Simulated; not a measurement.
# Polymorphs of Sn₅PbS₆

Method: DFT PBE, scalar-relativistic, plane waves, PAW. All cells share a 420 eV cutoff and Γ-centred k meshes spaced at most about 0.3 Å⁻¹ (2π included). No spin polarisation.

The zero of energy is the elements' standard structures at the same level; no fitted shifts are applied. The references include grey tin.

All energies are static (0 K, no zero-point motion). Only the structures computed here compete, so a lower one can exist. Spin–orbit coupling, which can matter for Pb, is left out. Kohn–Sham gaps at this level usually fall short of measured ones. The missing spin–orbit coupling can work the other way here. The reference form of S is held partly by dispersion forces, which this level lacks.

Invented guesses were relaxed alike, and ends that match in structure were merged. ΔE counts from the first row. Coordination counts S atoms around Pb and Sn (those within 1.25 times the shortest such distance or 1.15 times the sum of covalent radii, 1.27 where that leaves under three; the shortest distance is added where it exceeds 1.18 times the sum of covalent radii; a slash parts the counts of unlike sites). The ends were matched against large subsets of the Crystallography Open Database and the Materials Project, so a missing match doesn't prove that a structure is unreported.

```json
{"#": "1", "reached from": "Sn and Pb ordered on rock salt sites", "type and space group": "P-3m1 (No. 164)", "atoms": "12", "Å³/atom": "25.4", "coordination": "Sn 6 from 2.9 Å, Pb 6 from 3.0 Å", "ΔE (meV/atom)": "0", "gap on mesh (eV)": "0.33", "in databases": "no match", "checks": "-"}
{"#": "2", "reached from": "Sn and Pb ordered on rock salt sites", "type and space group": "P4/mmm (No. 123)", "atoms": "12", "Å³/atom": "25.4", "coordination": "Sn 6 from 2.9 Å, Pb 6", "ΔE (meV/atom)": "0", "gap on mesh (eV)": "0.26", "in databases": "no match", "checks": "-"}
{"#": "3", "reached from": "Sn and Pb ordered on rock salt sites", "type and space group": "Cmmm (No. 65)", "atoms": "12", "Å³/atom": "25.4", "coordination": "Sn 6/6 from 2.9 Å, Pb 6", "ΔE (meV/atom)": "1", "gap on mesh (eV)": "0.22", "in databases": "no match", "checks": "imaginary modes at Γ (to 91i cm⁻¹)"}
```

The first two are tied within the noise. The first: Space group P-3m1 (No. 164), trigonal, a = 4.155 Å, c = 20.362 Å. Sn on a site of symmetry 3m has 6 S at 2.93 Å; around Sn on a second site of symmetry 3m lie 6 S at 2.92–2.93 Å; around Sn on a site of symmetry -3m lie 6 S at 2.93 Å; around Pb lie 6 S at 2.99 Å; around S on its first site lie 6 Sn at 2.93 Å; 2 more sites not described. Its energy over the elements is −0.433 eV/atom. Whether it is stable depends on the other phases of the system, which aren't compared here. An observed structure of this formula, if there is one, may be missing.

```
Sn Pb S
1.0
     4.15481    0.00000    0.00000
    -2.07740    3.59817    0.00000
     0.00000    0.00000   20.36198
Sn Pb S
5 1 6
Direct
  0.33333 0.66667 0.83487
  0.66667 0.33333 0.66976
  0.33333 0.66667 0.33024
  0.66667 0.33333 0.16513
  0.00000 0.00000 0.00000
  0.00000 0.00000 0.50000
  0.00000 0.00000 0.75244
  0.33333 0.66667 0.58784
  0.66667 0.33333 0.41216
  0.00000 0.00000 0.24756
  0.33333 0.66667 0.08254
  0.66667 0.33333 0.91746
```

The second: Space group P4/mmm (No. 123), tetragonal, a = 4.155 Å, c = 17.632 Å. Around Sn on a site of symmetry 4mm lie 6 S at 2.89–2.94 Å; around Sn on a second site of symmetry 4mm lie 6 S at 2.91–2.97 Å; around Pb lie 6 S at 2.94–3.01 Å; around S on a site of symmetry 4mm lie 5 Sn at 2.89–2.94 Å and 1 Pb at 3.01 Å; 4 more sites not described. Counting S atoms around Pb and Sn, the first has Sn 6 from 2.9 Å, Pb 6 from 3.0 Å and the second has Sn 6 from 2.9 Å, Pb 6. Cells relaxed within their symmetry can be saddle points.

```cif
data_structure
_symmetry_space_group_name_H-M 'P4/mmm'
_symmetry_Int_Tables_number 123
_cell_length_a 4.1551
_cell_length_b 4.1551
_cell_length_c 17.6316
_cell_angle_alpha 90.000
_cell_angle_beta 90.000
_cell_angle_gamma 90.000
_cell_volume 304.41
loop_
_atom_site_label
_atom_site_type_symbol
_atom_site_symmetry_multiplicity
_atom_site_Wyckoff_symbol
_atom_site_fract_x
_atom_site_fract_y
_atom_site_fract_z
_atom_site_occupancy
Sn1 Sn 2 g 0.00000 0.00000 0.66585 1
Sn2 Sn 2 h 0.50000 0.50000 0.83142 1
Sn3 Sn 1 d 0.50000 0.50000 0.50000 1
Pb1 Pb 1 a 0.00000 0.00000 0.00000 1
S1 S 2 g 0.00000 0.00000 0.82949 1
S2 S 1 c 0.50000 0.50000 0.00000 1
S3 S 2 h 0.50000 0.50000 0.33364 1
S4 S 1 b 0.00000 0.00000 0.50000 1
```
